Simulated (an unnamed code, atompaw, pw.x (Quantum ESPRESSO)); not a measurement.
**What a changed setting does to a pw.x run (fcc Au)**

Potential: PAW, atompaw 4.2.0.5, PBEsol; core [Kr] 4d10 4f14, reference 5s2 5p6 5d10 6s1 6p0; waves: 5s (bound): rc 1.45 bohr; 6s (bound): rc 2.15 bohr; 5p (bound): rc 1.80 bohr; 6p (bound, empty): rc 2.15 bohr; 5d (bound): rc 1.95 bohr; 5d channel at 0.95 Ry: rc 1.95 bohr; local part: ultrasoft scheme with l = 3 at 0 Ry, radius 1.75 bohr; core correction: smooth core density matched at 1.30 bohr; augmentation: sinc compensation charge, radius 1.70 bohr; PAW radius 2.15 bohr; waves and projectors: custom rrkj vanderbiltortho.

The reference run (k-mesh 14³, cutoffs 85/850 Ry, Fermi–Dirac 0.01 Ry, mixing_beta 0.4, conv_thr 1e-9, no spin) gives -1.16 GPa at 17.095 Å³/atom, where all-electron LAPW gives -0.81 GPa. This run, with its own iteration cap, changes k-mesh points per axis to 2.

```
&control
  calculation='scf', prefix='x', pseudo_dir='./', outdir='./tmp', tstress=.true., disk_io='none'
/
&system
  ibrav=0, nat=1, ntyp=1, ecutwfc=85, ecutrho=850, nbnd=18,
  occupations='smearing', smearing='fd', degauss=0.01
/
&electrons
  conv_thr=1e-09, mixing_beta=0.4, electron_maxstep=50
/
ATOMIC_SPECIES
Au 1.0 Au.UPF
CELL_PARAMETERS angstrom
  0.00000000 2.04462203 2.04462203
  2.04462203 0.00000000 2.04462203
  2.04462203 2.04462203 0.00000000
ATOMIC_POSITIONS crystal
Au 0.0000 0.0000 0.0000
K_POINTS automatic
2 2 2 0 0 0
```

```bash
pw.x < Au.scf.in > Au.scf.out
```

How does the run end?

It converges in 11 iterations; the free energy moves by +3.33 eV/atom and the pressure by +46.12 GPa.

```
Message from routine setup:
     using ibrav=0 with symmetry is DISCOURAGED, use correct ibrav instead
     lattice parameter (alat)  =       5.4642  a.u.
     unit-cell volume          =     115.3628 (a.u.)^3
     number of electrons       =        19.00
     number of Kohn-Sham states=           18
     kinetic-energy cutoff     =      85.0000  Ry
     charge density cutoff     =     850.0000  Ry
     scf convergence threshold =      1.0E-09
     Exchange-correlation= SLA PW PSX PSC
     number of k points=     3  Fermi-Dirac smearing, width (Ry)=  0.0100
     iteration #  1     ecut=    85.00 Ry     beta= 0.40
     total energy              =    -951.97431248 Ry
     estimated scf accuracy    <       0.04704805 Ry
     iteration #  2     ecut=    85.00 Ry     beta= 0.40
     total energy              =    -951.98230926 Ry
     estimated scf accuracy    <       0.00358733 Ry
     iteration #  3     ecut=    85.00 Ry     beta= 0.40
     total energy              =    -951.98268320 Ry
     estimated scf accuracy    <       0.00081765 Ry
     [... 5 iterations left out ...]
     iteration #  9     ecut=    85.00 Ry     beta= 0.40
     total energy              =    -951.98275295 Ry
     estimated scf accuracy    <          6.0E-09 Ry
     iteration # 10     ecut=    85.00 Ry     beta= 0.40
     total energy              =    -951.98275295 Ry
     estimated scf accuracy    <          6.0E-09 Ry
     iteration # 11     ecut=    85.00 Ry     beta= 0.40
     the Fermi energy is    19.1643 ev
!    total energy              =    -951.98275295 Ry
     estimated scf accuracy    <          4.4E-12 Ry
     smearing contrib. (-TS)   =      -0.00814593 Ry
     convergence has been achieved in  11 iterations
          total   stress  (Ry/bohr**3)                   (kbar)     P=      449.67
     Message from routine punch:
     Nothing written, as per user request (disk_io='none')
```

The run took about 9.2 s on one core of a shared host (Intel(R) Xeon(R) 6975P-C, 192 threads, 378 GiB, load 58).

Quantum ESPRESSO was version 7.5.
